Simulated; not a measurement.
Input

```yaml
crystal:
  lattice:
    - [4.8828479089, 0.0, 0.0]
    - [0.0, 4.8828479089, 0.0]
    - [0.0, 0.0, 4.8828479089]
  atoms:
    - { symbol: Rb, position: [0.0, 0.0, 0.0] }
hamiltonian:
  xc: revpbe
  pseudopotentials:
    kind: paw
    paw:
      Rb: "pseudopotentials/Rb.paw"
basis:
  ecutwfc: 420
  fft_grid_basis: typed
kpoints:
  mp_grid: { grid: [8, 8, 8], shift: [0, 0, 0] }
magnetization:
  spin_polarized: false
scf:
  occupations: { method: fermi_dirac, width: 0.1 }
  lower_state_search: "off"
output:
  stress: true
```

and its output:

```
Engine: dft, aarch64-unknown-linux-gnu
Pseudopotentials: kind: paw
Pseudopotential: Rb, paw, valence charge 9, recommended cutoff 420 eV (normal) 
Functional definition: revPBE
  parameter kappa = 1.245
  parameter beta = 0.06672455060314922
  exchange = pbe_x(kappa = kappa, mu = beta*pi^2/3)
  correlation = pbe_c(beta = beta)
Crystal: 1 atoms, lattice volume = 116.418 Å³
Basis set: ecut = 420 eV, 2301 PW (Γ)
Bands: 9, of which v1, the nominal top of the filled ones, is band 5 counted from 1 (4 counted from 0)
Symmetry: 48 space group operations
Space group: Pm-3m (ITA 221), of the structure as read, at distance tolerance 4.9e-5 Å
k-points: 35 of 512
Non-local potential: Rb, projectors of the file, l = 0: 3, l = 1: 2, l = 2: 2
PAW form: soft (Blöchl's): semilocal exchange-correlation on the pseudo side does not see the compensation charge
PAW frozen core: Rb, regenerated for the run's functional, and the local potential with it (the file was generated under x = pbe(κ = 0.804, μ = 0.2195149727645171), c = pbe(β = 0.06672455060314922))
PAW one-centre angular grid: Rb, 110 points (default); XC on 64 Gauss nodes
Initial density: superposition of atomic densities (neutral atoms: chi_scale 0, normalization atom), corrected by the library's trained network
Initial wavefunctions: pseudopotential atomic-orbital guess
Functional: x = revpbe(κ = 1.245, μ = 0.2195149727645171), c = pbe(β = 0.06672455060314922)
SCF iter   1: F=—  HF=-3272.113831 eV  |F-HF|=—  |Δ(HF+E_count)|=         —  Δρ=8.06e-4  dr2=7.42e-4  ethr=1.77e-3  ⟨swp⟩=8.5  Hψ=2642  notcnv=0
SCF iter   2: F=—  HF=-3272.114564 eV  |F-HF|=—  |Δ(HF+E_count)|=   7.34e-4  Δρ=5.68e-4  dr2=3.58e-4  ethr=8.24e-6  ⟨swp⟩=2.2  Hψ=730  notcnv=0
SCF iter   3: F=—  HF=-3272.114674 eV  |F-HF|=—  |Δ(HF+E_count)|=   1.09e-4  Δρ=1.27e-4  dr2=5.21e-6  ethr=3.98e-6  ⟨swp⟩=2.7  Hψ=499  notcnv=0
SCF iter   4: F=—  HF=-3272.114676 eV  |F-HF|=—  |Δ(HF+E_count)|=   2.65e-6  Δρ=3.87e-5  dr2=7.30e-7  ethr=5.79e-8  ⟨swp⟩=2.5  Hψ=493  notcnv=0
SCF iter   5: F=—  HF=-3272.114677 eV  |F-HF|=—  |Δ(HF+E_count)|=   8.89e-7  Δρ=1.24e-5  dr2=1.28e-7  ethr=8.11e-9  ⟨swp⟩=2.7  Hψ=497  notcnv=0
SCF iter   6: F=-3272.114677 eV  HF=-3272.114677 eV  |F-HF|=3.39e-9  |Δ(HF+E_count)|=   7.97e-8  Δρ=3.05e-6  dr2=7.43e-9  ethr=1.11e-9  ⟨swp⟩=4.3  Hψ=917  notcnv=0
SCF 1 converged in 6 iterations: F = -3272.114677 eV  dr2 = 7.43e-9
SCF converged after 6 iterations
Free energy (F): -3272.114677 eV
Harris-Foulkes:  -3272.114677 eV  (|F-HF|=3.39e-9)
Internal energy: -3272.084747 eV  (E = F + TS)
E sigma→0 (E₀):  -3272.099712 eV
Entropy (-TS):   -0.029930 eV (-29.930 meV/atom)
Fermi energy:    1.158483 eV
--- Per-component energies (eV) ---
  E_band       = -128.413772
  E_kinetic    = 190.493364
  E_local      = -768.848800  (includes V_loc(G=0)·N_el)
  E_nonlocal   = 172.673564
  E_hartree    = 224.318754
  E_xc         = -129.521731
  E_vxc        = -134.987160  (∫ρ·V_xc dr)
  E_paw        = -2622.278383  (= ΣΔE_a)
  E_vpaw       = -36.382138  (= ΣTr[D̂ρ^β])
  E_aug_tail   = -0.000001  (compensation charges beyond the density's cutoff)
  E_ewald      = -338.874194
  E_core_change = -0.047319  (= ΣΔE_core)
  E_smearing   = -0.029930  (= −TS)
  E_closure    = 0.000000  (closes the sum)
  Σ components = -3272.114677   (vs F -3272.114677, Δ=0.00e0)
--- Stress (GPa, compression-positive) ---
       -0.116926      -0.000000       0.000000
       -0.000000      -0.116926       0.000000
        0.000000       0.000000      -0.116926
  P = ⅓ Tr σ = -0.1169 GPa (-1.169 kbar)
```

The revPBE equation of state behind this took 0.94 s of wall time on 2 threads (processor not recorded). The program was a development build.
